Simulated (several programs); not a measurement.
# TiSi2N4 (MoSi2N4-type monolayer) from semi-empirical methods to plane-wave DFT

TiSi2N4 as a MoSi2N4-type monolayer, relaxed with r2SCAN in the unnamed code, was computed with several methods. In-plane lattice: a = 2.933 Å, b = 2.933 Å, γ = 120.0°; thickness between the outer nuclei 6.71 Å. Ti is surrounded by 6 N at 2.03 Å and 6 Ti at 2.93 Å; N is surrounded by 1 Si at 1.74 Å and 3 Ti at 2.03 Å; Si is surrounded by 4 N at 1.74–1.76 Å; N is surrounded by 3 Si at 1.76 Å. Computed, not measured; no magnetism was allowed, and whether the structure is a known phase isn't checked.

```yaml
crystal:
  lattice:
    - [2.93282, 0.00000, 0.00000]
    - [-1.46641, 2.53989, 0.00000]
    - [0.00000, 0.00000, 37.65281]
  atoms:
    - { symbol: Ti, position: [0.00000, 0.00000, 0.34526] }
    - { symbol: N, position: [0.33333, 0.66667, 0.37513] }
    - { symbol: N, position: [0.66667, 0.33333, 0.31539] }
    - { symbol: Si, position: [0.33333, 0.66667, 0.42128] }
    - { symbol: Si, position: [0.66667, 0.33333, 0.26924] }
    - { symbol: N, position: [0.66667, 0.33333, 0.43434] }
    - { symbol: N, position: [0.33333, 0.66667, 0.25618] }
```
The sheet repeats along a and b alone.

Gaps and times are for a single point on this cell. Times are rough, from shared hosts (Arm Neoverse V1; Intel Xeon Processor @ 2.50GHz), and each method has its own mesh and cell size. PM6 (MOPAC), PM7 (MOPAC), GFN1-xTB (tblite), GFN2-xTB (tblite) treat a cluster of cells at its zone centre, which samples few k points: where these miss a band edge, the gap comes out too large for that reason alone. Gaps from k meshes are read at a limited set of points (mesh, symmetry points, PBE's band edges), so each method's own least gap may be somewhat smaller. xTB and the PM methods were fitted mostly to molecules, and can miss a solid's gap by electronvolts. Times of the plane-wave rungs are withheld (a dash), since they come from other jobs, hosts and meshes; the meshes of hybrids and Hartree-Fock don't converge their gaps to the digits shown. GLLB-SC's gap includes the derivative discontinuity. d marks a direct gap, i an indirect one (no mark: not told apart), a dash a value that wasn't computed or didn't pass its checks.

```
                          method              kind  gap (eV)  atoms computed  processor time
light PBE (260 eV, its own mesh)  light plane-wave    0.59 i               7           4.2 s
               GFN1-xTB (tblite)     tight binding      0.59         cluster               –
               GFN2-xTB (tblite)     tight binding      1.50         cluster               –
                             PBE         semilocal    0.62 i               7               –
                          r2SCAN         semilocal    0.93 i               7               –
                     PM7 (MOPAC)    semi-empirical      5.40         cluster               –
                     PM6 (MOPAC)    semi-empirical      8.24         cluster               –
                  GLLB-SC (GPAW)   model potential      1.72               7               –
                            PBE0            hybrid    2.33 i               7               –
                           HSE06            hybrid    1.62 i               7               –
```

Against HSE06 (1.62 eV) the nearest gap at the points sampled is that of GLLB-SC (GPAW) (+0.10 eV) and the farthest that of PM6 (MOPAC) (+6.62 eV). HSE06 is only a yardstick of convenience, and nearness to it can be luck.
